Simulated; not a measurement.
SrFeO3: reading a single point

```xyz
5
Lattice="3.9070 0.0000 0.0000 0.0000 3.9070 0.0000 0.0000 0.0000 3.9070" Properties=species:S:1:pos:R:3 pbc="T T T"
Fe    0.0000    0.0000    0.0000
O     1.9535    0.0000    0.0000
O     0.0000    1.9535    0.0000
O     0.0000    0.0000    1.9535
Sr    1.9535    1.9535    1.9535
```

Method: PBE, with U_eff = 4.52 eV on Fe d (all-electron-ortho-atomic projectors), collinear spin; PAW, plane waves to 420 eV, 6×6×6 Γ-centred mesh, gaussian occupations (width 0.0719 eV), atoms fixed.

Magnetic state (reached from a saved solution, and it need not be the lowest): Fe1 up.

**Question.** What happens at the Fermi level?

**Answer.** It is a metal, with about 1.2 states/eV a cell as the mean within 0.25 eV of the Fermi level, mostly O p (91 %).

**Question.** Give the spin moments.

**Answer.** Fe1 +3.80 μB of spin moment in Bader basins; net size 4.09 μB a cell.

**Question.** What do density and ELF say about some of the short contacts?

**Answer.** Fe–O at 1.95 Å: least valence density 0.66 e/Å³ and ELF 0.20 there. Sr–O at 2.76 Å: least valence density 0.14 e/Å³ and ELF 0.06 there. These are pseudo-fields; inside the PAW spheres they differ from the all-electron ones.

**Question.** Which element gives electrons and which takes them?

**Answer.** Bader charges in e: Sr +1.60, Fe +1.87, O -1.16. In the mean Fe gives up most and O takes most.

Origin: a known structure type with other elements, at an estimated volume, so it need not be a known compound. Caveats: another magnetic order, which this cell may not hold, can open a gap.

The run behind this (5 atoms in its input) needed 95 s of wall time on one thread (processor not recorded). The program was a development build.
